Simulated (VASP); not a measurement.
Crystal: AlInSb2.

```
Al In Sb
1.0
     2.18254    1.26009    7.12813
    -2.18254    1.26009    7.12813
     0.00000   -2.52018    7.12813
Al In Sb
1 1 2
Direct
  0.00000 0.00000 0.00000
  0.50000 0.50000 0.50000
  0.37500 0.37500 0.37500
  0.87500 0.87500 0.87500
```

The cell was built by a generator and needn't be a form met in nature.

- Program: VASP 6.6.1
- Task: relaxation of cell and atoms
- Functional: PBE
- Potentials or basis: VASP PAW PBE potentials, release 64 (Al, In_d, Sb)
- Cutoff: 600 eV
- k mesh: 6 × 6 × 6
- Occupations: fermi-dirac, width 0.02 eV
- Spin: no spin polarisation

At the start: pressure 7.4 GPa; volume 29.41 Å³/atom.

Q: Where does the relaxation end?

A: Over 9 steps the energy falls by 102.8 meV/atom and the volume is 33.21 Å³/atom (+12.9 %); space group R3m (No. 160, to 0.05 Å).

The path:
```tsv
step	energy change (eV)	largest force (eV/Å)	pressure (GPa)	volume (Å³)
1	0.0000	1.1679	7.40	117.62
2	-0.3245	0.2945	-2.39	142.31
3	-0.3828	0.4898	-0.34	134.31
4	-0.4007	0.2836	-0.16	133.58
5	-0.4097	0.1230	0.10	132.62
6	-0.4107	0.0645	-0.04	133.02
7	-0.4107	0.0642	-0.04	133.01
8	-0.4110	0.0229	-0.02	132.90
9	-0.4111	0.0041	0.00	132.85
```

Final structure:
```xyz
4
Lattice="2.2736 1.3126 7.4194 -2.2736 1.3126 7.4194 0.0000 -2.6253 7.4194" Properties=species:S:1:pos:R:3 pbc="T T T"
Al    0.0000    0.0000    0.0080
In    0.0000    0.0000   11.1177
Sb    0.0000    0.0000    8.2507
Sb    0.0000    0.0000   19.5753
```

The PBE cell relaxation behind this (4 atoms in its input) needed 13 min of wall time on one MPI rank of AMD EPYC 9R45 (Zen 5). Command: `mpirun -np 1 vasp_std > vasp.out`. The host was shared, so the time is rough.
